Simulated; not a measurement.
The calculation used DFT PBE, scalar-relativistic, plane waves, PAW. All cells share a 420 eV cutoff and Γ-centred k meshes spaced at most about 0.3 Å⁻¹ (about 0.25 or finer for metals, 2π included). No spin polarisation.

These are static total energies at zero pressure.

Two relaxed structures of Zn2SbO3:

A.

```xyz
6
Lattice="3.1507 0.0000 0.0000 0.0000 3.1507 0.0000 0.0000 0.0000 8.6804" Properties=species:S:1:pos:R:3 pbc="T T T"
Zn    0.0000    1.5754    5.3517
Zn    1.5754    0.0000    3.3287
Sb    0.0000    0.0000    0.0000
O     1.5754    1.5754    0.0000
O     0.0000    1.5754    3.2702
O     1.5754    0.0000    5.4102
```

B.

```xyz
6
Lattice="2.9711 1.7153 2.6595 -2.9711 1.7153 2.6595 0.0000 -3.4307 2.6595" Properties=species:S:1:pos:R:3 pbc="T T T"
Zn    0.0000    0.0000    5.1378
Zn    0.0000    0.0000    2.8406
Sb    0.0000    0.0000    0.0000
O    -1.4855    0.8577    1.3297
O     1.4855    0.8577    1.3297
O     0.0000   -1.7153    1.3297
```

Question: Which would you expect to be lower, and how large is the difference?

Answer: A is lower, by 7 meV/atom. A has space group P-4m2 (No. 115), 14.4 Å³/atom and no gap on its mesh; B has space group R-3m (No. 166), 13.6 Å³/atom and no gap. Counting O atoms around Sb and Zn (those within 1.25 times the shortest such distance or 1.15 times the sum of covalent radii, 1.27 where that leaves under three; the shortest distance is added where it exceeds 1.18 times the sum of covalent radii), A has Zn 5, Sb 4 and B has Zn 3 from 2.3 Å, Sb 6. In A, around Zn lie 1 O at 2.08 Å and 4 O at 2.23 Å; Sb is surrounded by 4 O at 2.23 Å; O on a site of symmetry -4m2 has 4 Sb at 2.23 Å; 1 more site not described. In B, Zn is surrounded by 3 O at 2.29 Å, 1 Zn at 2.30 Å and 1 Sb at 2.84 Å; around Sb lie 6 O at 2.17 Å and 2 Zn at 2.84 Å; around O lie 2 Sb at 2.17 Å and 2 Zn at 2.29 Å. Both come from invented guesses.

The k mesh leaves some 4 meV/atom of noise in the energy of each metallic cell. Weakly bound directions are ill-defined at this level, which has no dispersion term (P-4m2), and this can change margins and order among such cells. Spin–orbit coupling, which can matter for Sb, is left out. In P-4m2, R-3m an odd number of electrons in the primitive cell allows no gap without spin; a larger cell or a magnetic state could open one. Cells relaxed within their symmetry can be saddle points.
